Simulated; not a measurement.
A plane-wave DFT run (scalar-relativistic PAW potentials unless the input names others): input and command.

```yaml
crystal:
  lattice:
    - [3.2856842851, 0.0, 0.0]
    - [-1.6428421425, 2.8454860598, 0.0]
    - [0.0, 0.0, 36.1468946536]
  atoms:
    - { symbol: Ta, position: [0.3333333333, 0.6666666667, 0.5000147368] }
    - { symbol: Ta, position: [0.6666666667, 0.3333333333, 0.4405916508] }
    - { symbol: C, position: [0.0, 0.0, 0.4703031938] }
    - { symbol: Cl, position: [0.6666666667, 0.3333333333, 0.5501567727] }
    - { symbol: Cl, position: [0.3333333333, 0.6666666667, 0.3904496149] }
  periodic: [true, true, false]
basis:
  ecutwfc: 420
kpoints:
  mp_grid: { grid: [12, 12, 1] }
hamiltonian:
  xc: pbe
  dispersion: d3bj
  hubbard: { sites: [{ species: Ta, l: d, u_eff: -5.0 }] }
scf:
  occupations: { method: gaussian, width: 0.1 }
  max_iter: 75
output:
  forces: true
  eigenvalues: true
  stress: true
efield:
  axis: 3
  amplitude: -0.2
```

```bash
dft run input.yaml --threads 1 --pin off --max-ram 3072MiB --backend cpu --events-out ev --progress --plain --runs-dir out
```

Abridged log:
```
Ta: projections on atomic orbitals take those of the free atom [Kr 4d10 4f14] 5s2 5p6 5d3 6s2, of charge +0.00 (hamiltonian.pseudopotentials.projection_atoms); the dataset's partial waves leave at most 6.0e-5 of an orbital's norm unspanned inside its sphere
C: projections on atomic orbitals take those of the free atom [He] 2s2 2p2, of charge +0.00 (hamiltonian.pseudopotentials.projection_atoms); the dataset's partial waves leave at most 3.7e-9 of an orbital's norm unspanned inside its sphere
Cl: projections on atomic orbitals take those of the free atom [Ne] 3s2 3p5, of charge +0.00 (hamiltonian.pseudopotentials.projection_atoms); the dataset's partial waves leave at most 2.1e-7 of an orbital's norm unspanned inside its sphere
Pseudopotentials: kind: paw
Pseudopotential: Ta, paw, valence charge 13, recommended cutoff 420 eV (normal)
Pseudopotential: C, paw, valence charge 4, recommended cutoff 420 eV (normal)
Pseudopotential: Cl, paw, valence charge 7, recommended cutoff 420 eV (normal)
Functional definition: PBE
Crystal: 5 atoms, lattice volume = 337.951 Å³
Basis set: ecut = 420 eV, 6757 PW (Γ), exchange–correlation on 48×48×486 points (8 copies of the dense FFT grid, shifted against one another)
Bands: 27, of which v1, the nominal top of the filled ones, is band 22 counted from 1 (21 counted from 0)
Symmetry: 6 space group operations
k-points: 19 of 144 (time reversal used)
Initial density: superposition of atomic densities (neutral atoms: chi_scale 0, normalization atom, screened)
Initial wavefunctions: pseudopotential atomic-orbital guess
Functional: x = pbe(κ = 0.804, μ = 0.21951497), c = pbe(β = 0.06672455)
SCF iter   1: F=—  HF=-22296.271667 eV  |F-HF|=—  |Δ(HF+E_count)|=         —  Δρ=3.89e-2  dr2=1.72e1  ethr=3.10e-3  p=-0.080 e·Å  V_vac-E_F(+/−)=5.51/7.88 eV  ⟨swp⟩=11.5  Hψ=3737  notcnv=0
efield: sawtooth ramp at fractional position 0.7480 (placed from the atoms, in the widest stretch of the axis that holds none; the zero of the levels goes with the place), width 0.4447; the density the first Hamiltonian is built on has a dipole p = -0.080 e·Å; `efield.dipole_correction` is off, so that where the cell repeats along the axis the dipole's images put a field D = -4.26e-2 V/Å through it; the planar-averaged density in the ramp window peaks in size at 4.0e-6 e/Å³
SCF iter   2: F=—  HF=-22292.955717 eV  |F-HF|=—  |Δ(HF+E_count)|=    3.32e0  Δρ=2.48e-2  dr2=2.45e0  ethr=3.10e-3  p=-0.076 e·Å  V_vac-E_F(+/−)=1.58/4.04 eV  ⟨swp⟩=5.4  Hψ=1628  notcnv=0  defer=10
SCF iter   3: F=—  HF=-22292.433869 eV  |F-HF|=—  |Δ(HF+E_count)|=   5.22e-1  Δρ=6.22e-3  dr2=2.72e-1  ethr=3.10e-3  p=-0.076 e·Å  V_vac-E_F(+/−)=2.53/4.99 eV  ⟨swp⟩=3.4  Hψ=1151  notcnv=0  defer=10
SCF iter   4: F=—  HF=-22292.379334 eV  |F-HF|=—  |Δ(HF+E_count)|=   5.45e-2  Δρ=1.99e-3  dr2=2.40e-2  ethr=6.18e-4  p=-0.075 e·Å  V_vac-E_F(+/−)=2.49/4.95 eV  ⟨swp⟩=2.9  Hψ=1139  notcnv=0  defer=10
SCF iter   5: F=—  HF=-22292.374843 eV  |F-HF|=—  |Δ(HF+E_count)|=   4.49e-3  Δρ=7.27e-4  dr2=2.14e-3  ethr=5.46e-5  p=-0.076 e·Å  V_vac-E_F(+/−)=2.42/4.87 eV  ⟨swp⟩=3.3  Hψ=1105  notcnv=0  defer=10
SCF iter   6: F=—  HF=-22292.374740 eV  |F-HF|=—  |Δ(HF+E_count)|=   1.03e-4  Δρ=2.69e-4  dr2=4.93e-4  ethr=4.86e-6  p=-0.076 e·Å  V_vac-E_F(+/−)=2.42/4.88 eV  ⟨swp⟩=3.5  Hψ=1271  notcnv=0  defer=10
SCF iter   7: F=—  HF=-22292.374744 eV  |F-HF|=—  |Δ(HF+E_count)|=   4.09e-6  Δρ=1.31e-4  dr2=2.93e-4  ethr=1.12e-6  p=-0.076 e·Å  V_vac-E_F(+/−)=2.42/4.87 eV  ⟨swp⟩=3.2  Hψ=897  notcnv=0  defer=10
SCF iter   8: F=—  HF=-22292.374740 eV  |F-HF|=—  |Δ(HF+E_count)|=   3.70e-6  Δρ=4.96e-5  dr2=8.37e-6  ethr=6.67e-7  p=-0.076 e·Å  V_vac-E_F(+/−)=2.42/4.87 eV  ⟨swp⟩=2.1  Hψ=641  notcnv=0  defer=10
SCF iter   9: F=—  HF=-22292.374813 eV  |F-HF|=—  |Δ(HF+E_count)|=   7.31e-5  Δρ=1.34e-5  dr2=3.45e-7  ethr=1.90e-8  p=-0.076 e·Å  V_vac-E_F(+/−)=2.42/4.87 eV  ⟨swp⟩=3.7  Hψ=1205  notcnv=0  defer=10
SCF iter  10: F=-22292.374815 eV  HF=-22292.374815 eV  |F-HF|=2.92e-7  |Δ(HF+E_count)|=   1.29e-6  Δρ=3.34e-6  dr2=3.76e-8  ethr=2.27e-10  p=-0.076 e·Å  V_vac-E_F(+/−)=2.42/4.87 eV  ⟨swp⟩=19.1  Hψ=4337  notcnv=0
SCF 1 converged in 10 iterations: F = -22292.374815 eV  dr2 = 3.76e-8
SCF converged after 10 iterations
Free energy (F): -22292.374815 eV
Harris-Foulkes:  -22292.374815 eV  (|F-HF|=2.92e-7)
Internal energy: -22292.368154 eV  (E = F + TS)
E sigma→0 (E₀):  -22292.371484 eV
Entropy (-TS):   -0.006661 eV (-1.332 meV/atom)
Fermi energy:    -3.691910 eV
Dipole field:    D = -0.040648 V/Å  (p = -0.075915 e·Å, saw-weighted)
Work function:   not extracted (applied field tilts the vacuum); planar V_es + V_field profile in the machine report
Levels:          The Fermi level and band energies are counted from a zero that moves with the ramp; work functions are not
  E_disp       = -1.553365  (pairwise vdW)
--- Forces (eV/Å), atoms counted from 1 ---
  atom   1  Ta     0.00000000     0.00000000     0.01295459
  atom   2  Ta     0.00000000     0.00000000    -0.10492256
  atom   3  C      0.00000000     0.00000000     0.01115974
  atom   4  Cl     0.00000000     0.00000000    -0.08951958
  atom   5  Cl     0.00000000     0.00000000     0.17011805
--- 2D stress c σ (N/m, compression-positive) ---
       -2.008089       0.000000       0.000000
        0.000000      -2.008089       0.000000
        0.000000       0.000000       0.000000
  P = ½ c Tr σ = -2.0081 N/m
Occupation matrices written to <dir>
```

Question: What is wrong with this input?

Answer: The fault is an enormous or negative U (hamiltonian.hubbard: not typed → {"sites": [{"species": "Ta", "l": "d", "u_eff": -5.0}]}, the first being the value of the sound run). Setting it back cures it. The run converged all the same, with an energy at zero smearing 2.4 eV/atom below the reference's (the Hamiltonian itself differs), largest force 0.170 eV/Å, no gap on the mesh, so convergence alone doesn't show that an input is right. A reference run from the same start on usual settings converged with largest force 0.041 eV/Å, no gap on the mesh.

Cost: of two timed runs behind this (inputs of 5 atoms), the shorter took 49 s of wall time and the longer 72 s, on one thread (processor not recorded). Of these: PBE+D3(BJ) single point, 72 s. The program was a development build.
